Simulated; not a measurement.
A plane-wave DFT run (scalar-relativistic PAW potentials unless the input names others): input and command.

```yaml
crystal:
  lattice:
    - [0.0, 3.6869178142, 3.6869178142]
    - [3.6869178142, 0.0, 3.6869178142]
    - [3.6869178142, 3.6869178142, 0.0]
  atoms:
    - { symbol: Tl, position: [0.25, 0.25, 0.25] }
    - { symbol: Tl, position: [0.75, 0.75, 0.75] }
    - { symbol: S, position: [0.0, 0.0, 0.0] }
basis:
  ecutwfc: 420
  ecutrho_ratio: 12
kpoints:
  mp_grid: { grid: [10, 10, 10] }
hamiltonian:
  xc: pbe
  dispersion: d3bjatm
scf:
  occupations: { method: gaussian, width: 0.02 }
output:
  forces: true
  eigenvalues: true
  stress: true
```

```bash
dft run input.yaml --threads 1 --pin off --max-ram 2560MiB --backend cpu --events-out ev --progress --plain --runs-dir out
```

Abridged log:
```
Pseudopotentials: kind: paw
Pseudopotential: Tl, paw, valence charge 13, recommended cutoff 420 eV (normal)
Pseudopotential: S, paw, valence charge 6, recommended cutoff 420 eV (normal)
Functional definition: PBE
Crystal: 3 atoms, lattice volume = 100.235 Å³
Basis set: ecut = 420 eV, 1917 PW (Γ), exchange–correlation on 128×128×128 points (8 copies of the dense FFT grid, shifted against one another)
Bands: 20, of which v1, the nominal top of the filled ones, is band 16 counted from 1 (15 counted from 0)
Symmetry: 48 space group operations
Space group: Fm-3m (ITA 225), of the structure as read, at distance tolerance 4.6e-5 Å
k-points: 47 of 1000
Initial density: superposition of atomic densities (neutral atoms: chi_scale 0, normalization atom), corrected by the library's trained network
Initial wavefunctions: pseudopotential atomic-orbital guess
Functional: x = pbe(κ = 0.804, μ = 0.21951497), c = pbe(β = 0.06672455)
SCF iter   1: F=—  HF=-23791.794070 eV  |F-HF|=—  |Δ(HF+E_count)|=         —  Δρ=6.20e-4  dr2=6.28e-4  ethr=1.77e-3  ⟨swp⟩=6.1  Hψ=4242  notcnv=0
SCF iter   2: F=—  HF=-23791.792520 eV  |F-HF|=—  |Δ(HF+E_count)|=   1.55e-3  Δρ=2.31e-4  dr2=1.77e-4  ethr=1.96e-6  ⟨swp⟩=2.6  Hψ=2327  notcnv=0
SCF iter   3: F=—  HF=-23791.792607 eV  |F-HF|=—  |Δ(HF+E_count)|=   8.71e-5  Δρ=6.95e-5  dr2=1.54e-5  ethr=5.53e-7  ⟨swp⟩=2.0  Hψ=1205  notcnv=0
SCF iter   4: F=—  HF=-23791.792641 eV  |F-HF|=—  |Δ(HF+E_count)|=   3.46e-5  Δρ=3.44e-5  dr2=1.19e-6  ethr=4.81e-8  ⟨swp⟩=2.6  Hψ=1641  notcnv=0
SCF iter   5: F=-23791.792641 eV  HF=-23791.792641 eV  |F-HF|=1.03e-8  |Δ(HF+E_count)|=   5.43e-8  Δρ=5.83e-6  dr2=2.90e-8  ethr=3.72e-9  ⟨swp⟩=2.8  Hψ=1683  notcnv=0
SCF iter   6: F=-23791.792641 eV  HF=-23791.792641 eV  |F-HF|=6.75e-9  |Δ(HF+E_count)|=   2.46e-8  Δρ=3.21e-6  dr2=8.98e-9  ethr=9.06e-11  ⟨swp⟩=2.0  Hψ=3058  notcnv=0
the search or the solves at the SCF's close seem to have found levels that the self-consistency loop had missed (the run counts 1). By its estimate they hold under 1e-12 electrons; where the run keeps them, the occupations were computed again with them
SCF 1 converged in 6 iterations: F = -23791.792641 eV  dr2 = 8.98e-9
SCF converged after 6 iterations
Free energy (F): -23791.792641 eV
Harris-Foulkes:  -23791.792641 eV  (|F-HF|=6.75e-9)
Internal energy: -23791.792377 eV  (E = F + TS)
E sigma→0 (E₀):  -23791.792509 eV
Entropy (-TS):   -0.000264 eV (-0.088 meV/atom)
Fermi energy:    6.188027 eV
  E_disp       = -0.724316  (pairwise vdW)
--- Forces (eV/Å), atoms counted from 1 ---
  atom   1  Tl     0.00000000     0.00000000     0.00000000
  atom   2  Tl     0.00000000     0.00000000     0.00000000
  atom   3  S      0.00000000     0.00000000     0.00000000
--- Stress (GPa, compression-positive) ---
       -1.068773       0.000000       0.000000
        0.000000      -1.068773       0.000000
        0.000000       0.000000      -1.068773
  P = ⅓ Tr σ = -1.0688 GPa (-10.688 kbar)
```

Apart from outputs, empty bands and the relaxation, which only the reference makes, the input differs from a reference run on usual settings in hamiltonian.dispersion: not typed → "d3bjatm"; basis.ecutrho_ratio: not typed → 12. The reference, at the same geometry, ended its own course with pressure 0.00 GPa, largest force 0.000 eV/Å, gap on the mesh 0.01 eV. This run converged in 6 SCF iterations with an energy at zero smearing 241 meV/atom below the reference's (the Hamiltonian itself differs), pressure -1.07 GPa, largest force 0.000 eV/Å, gap on the mesh 0.01 eV.

Time: 6.6 s on 1 thread of Arm Neoverse V1, on a shared host, peak memory 0.6 GiB.